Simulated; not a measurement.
An input:

```yaml
crystal:
  lattice:
    - [3.6623390568, 0.0, 0.0]
    - [-1.8311695284, 3.1716786604, 0.0]
    - [0.0, 0.0, 11.9909413213]
  atoms:
    - { symbol: Pr, position: [0.0, 1.0, 1.0], spin: 2.516 }
    - { symbol: Pr, position: [0.0, 1.0, 0.5], spin: 2.516 }
    - { symbol: Pr, position: [0.3333333333, 0.6666666667, 0.75], spin: 2.5 }
    - { symbol: Pr, position: [0.6666666667, 0.3333333333, 0.25], spin: 2.5 }
hamiltonian:
  xc: rpbe
  pseudopotentials:
    kind: paw
    paw:
      Pr: "pseudopotentials/Pr.paw"
basis:
  ecutwfc: 420
  fft_grid_basis: typed
kpoints:
  mp_grid: { grid: [13, 13, 4], shift: [0, 0, 0] }
magnetization:
  spin_polarized: true
scf:
  occupations: { method: fermi_dirac, width: 0.05 }
output:
  stress: true
```

Terminal output

```
band count auto-derived: 59 (N_el = 52.0; filled up to band 26; 38 by the electrons, moments and atoms)
Engine: dft, x86_64-unknown-linux-gnu
Pseudopotentials: kind: paw
Pseudopotential: Pr, paw, valence charge 13, recommended cutoff 420 eV (normal) 
Functional definition: RPBE
  parameter kappa = 0.804
  parameter beta = 0.06672455060314922
  exchange = rpbe_x(kappa = kappa, mu = beta*pi^2/3)
  correlation = pbe_c(beta = beta)
Crystal: 4 atoms, lattice volume = 139.284 Å³
Basis set: ecut = 420 eV, 2717 PW (Γ)
Bands: 59, of which v1, the nominal top of the filled ones, is band 26 counted from 1 (25 counted from 0)
Symmetry: 24 space group operations
Space group: P63/mmc (ITA 194), of the structure as read, at distance tolerance 5.2e-5 Å
Magnetic group: BNS 194.263 (UNI 1493), of the structure as read, at distance tolerance 5.2e-5 Å
k-points: 63 of 676
Non-local potential: Pr, projectors of the file, l = 0: 3, l = 1: 2, l = 2: 2, l = 3: 3
PAW form: soft (Blöchl's): semilocal exchange-correlation on the pseudo side does not see the compensation charge
PAW frozen core: Pr, regenerated for the run's functional, and the local potential with it (the file was generated under x = pbe(κ = 0.804, μ = 0.2195149727645171), c = pbe(β = 0.06672455060314922))
PAW one-centre angular grid: Pr, 590 points (default); XC on 64 Gauss nodes
Initial density: superposition of atomic densities (chi_scale 0.1, normalization cell)
Starting moments: Σ|m| = 10.032 μB on 4 of 4 sites
Initial wavefunctions: pseudopotential atomic-orbital guess
Functional: x = rpbe, c = pbe(β = 0.06672455060314922)
iter 1 solved again at ethr=6.97e-4 eV; its pass at ethr=3.10e-3 eV (dr2=3.62e-1 eV) is discarded
SCF iter   1: F=—  HF=-27775.450735 eV  |F-HF|=—  |Δ(HF+E_count)|=         —  Δρ=3.41e-2 (↑3.02e-2 ↓3.41e-2)  dr2=3.67e-1  dr2_m=1.24e0  M=9.706 μB ∫|m|=9.706 μB  β_m=0.30  ethr=6.97e-4  ⟨swp⟩=1.1  Hψ=33329  notcnv=0
Mixer restart at iter 1: flushing history
spin=Collinear: Kerker preconditioning applied to the charge; magnetization (m = ρ↑ − ρ↓) channel mixes plain (no charge-response kernel on spin).
SCF iter   2: F=—  HF=-27776.082462 eV  |F-HF|=—  |Δ(HF+E_count)|=         —  Δρ=2.45e-2 (↑2.32e-2 ↓2.45e-2)  dr2=9.90e-2  dr2_m=7.05e-1  M=9.872 μB ∫|m|=9.872 μB  β_m=0.30  ethr=6.97e-4  ⟨swp⟩=2.0  Hψ=13435  notcnv=0
...
Free energy (F): -27777.708013 eV
Harris-Foulkes:  -27777.708013 eV  (|F-HF|=2.27e-9)
Internal energy: -27777.509312 eV  (E = F + TS)
E sigma→0 (E₀):  -27777.608662 eV
Entropy (-TS):   -0.198700 eV (-49.675 meV/atom)
Fermi energy:    11.997790 eV
--- Per-component energies (eV) ---
  E_band       = -93.895531
  E_kinetic    = 1358.159284
  E_local      = -2445.335541  (includes V_loc(G=0)·N_el)
  E_nonlocal   = 274.306966
  E_hartree    = 852.895190
  E_xc         = -886.635132
  E_vxc        = -969.338213  (∫ρ·V_xc dr)
  E_paw        = -22625.754399  (= ΣΔE_a)
  E_vpaw       = -17.477919  (= ΣTr[D̂ρ^β])
  E_aug_tail   = -0.000000  (compensation charges beyond the density's cutoff)
  E_ewald      = -4304.794224
  E_core_change = -0.351456  (= ΣΔE_core)
  E_smearing   = -0.198700  (= −TS)
  E_closure    = 0.000000  (closes the sum)
  Σ components = -27777.708013   (vs F -27777.708013, Δ=0.00e0)
--- Stress (GPa, compression-positive) ---
        0.902419      -0.102496       0.000000
       -0.102496       1.020771       0.000000
        0.000000       0.000000       0.980967
  P = ⅓ Tr σ = 0.9681 GPa (9.681 kbar)
--- Band table (eV; the first three rows and the last of 294) ---
  k-point 0 ↑: bands = ["-24.0911", "-24.0186", "-24.0065", "-23.9322", "-6.7111", "-6.1362", "-6.1121", "-5.6319", "-5.6246", "-5.5609", "-5.5530", "-5.5462", "-5.5387", "-5.4733", "-5.4654", "-5.4644", "8.1800", "9.5740", "9.5768", "9.9540", "11.4885", "11.4887", "11.5483", "11.6004", "11.6743", "11.7509", "11.7642", "11.8093", "11.8338", "11.8409", "11.9468", "12.0565", "12.2659", "12.4238", "12.4327", "12.4638", "12.4877", "12.5370", "12.5436", "12.5479", "12.6154", "12.6975", "12.7647", "12.7651", "12.8889", "12.8914", "12.9338", "12.9875", "13.0312", "13.2561", "13.3373", "13.3572", "13.4278", "13.4301", "13.4836", "13.8903", "13.9437", "14.0661", "14.0821"]
  k-point 1 ↑: bands = ["-24.0852", "-24.0433", "-23.9815", "-23.9383", "-6.6685", "-6.3563", "-5.8815", "-5.6261", "-5.6188", "-5.5844", "-5.5768", "-5.5231", "-5.5171", "-5.5146", "-5.4794", "-5.4715", "8.2989", "9.1043", "9.8737", "9.9635", "11.4710", "11.4832", "11.6021", "11.6462", "11.6644", "11.7522", "11.7687", "11.7998", "11.8307", "11.8358", "11.9651", "12.0414", "12.3095", "12.4241", "12.4331", "12.4582", "12.4915", "12.5242", "12.5388", "12.5505", "12.6385", "12.6892", "12.7362", "12.7455", "12.8891", "12.8910", "12.9326", "12.9653", "13.1291", "13.3323", "13.3966", "13.4242", "13.4308", "13.5045", "13.5045", "13.8147", "13.8613", "13.9748", "13.9910"]
  k-point 2 ↑: bands = ["-24.0684", "-24.0684", "-23.9558", "-23.9558", "-6.5454", "-6.5454", "-5.6669", "-5.6669", "-5.6097", "-5.6097", "-5.6015", "-5.6015", "-5.4971", "-5.4971", "-5.4885", "-5.4885", "8.6320", "8.6320", "9.9658", "9.9658", "11.4726", "11.4726", "11.6382", "11.6382", "11.7316", "11.7316", "11.7815", "11.7815", "11.8281", "11.8281", "12.0046", "12.0046", "12.3989", "12.3989", "12.4335", "12.4335", "12.5043", "12.5043", "12.5447", "12.5447", "12.6864", "12.6864", "12.7015", "12.7015", "12.8899", "12.8899", "12.9403", "12.9403", "13.2951", "13.2951", "13.5289", "13.5289", "13.5645", "13.5645", "13.6652", "13.6652", "13.8037", "13.8037", "13.8105"]
  k-point 146 ↓: bands = ["-22.8201", "-22.8201", "-22.7819", "-22.7819", "-5.7899", "-5.7899", "-5.6781", "-5.6781", "-5.1129", "-5.1129", "-5.0002", "-5.0002", "-4.8896", "-4.8896", "-4.7838", "-4.7838", "10.8054", "10.8054", "11.1062", "11.1062", "11.5072", "11.5072", "12.9608", "12.9608", "13.1405", "13.1405", "13.3946", "13.3946", "13.4343", "13.4343", "13.4685", "13.4685", "13.5024", "13.5024", "13.5970", "13.5970", "13.6290", "13.6290", "13.7432", "13.7432", "13.9313", "13.9313", "14.0151", "14.0151", "14.0843", "14.0843", "14.1531", "14.1531", "14.1977", "14.1977", "14.2381", "14.2381", "14.5165", "14.5165", "14.9189", "14.9189", "15.4331", "15.4331", "17.3830"]
Error: SIGTERM received: cancelled ahead of the end of the searches for a lower state and the checks behind the self-consistent cycle: the result that stood is reported, with what was made of it, and may lie above the state on which the run would have ended. A resume of goes on from the state saved last, or from a result that was left at `state.next`, and makes the searches and checks that nothing else bars: give the resume the same folder of runs
Name the folder of runs with --runs-dir
```

The run was cut off at its time limit.

The f occupation was not exhaustively searched.

Run time: the RPBE equation of state behind this (4 atoms in its input) was stopped at its time limit after 14 min of wall time on 4 threads (processor not recorded). The program was a development build.
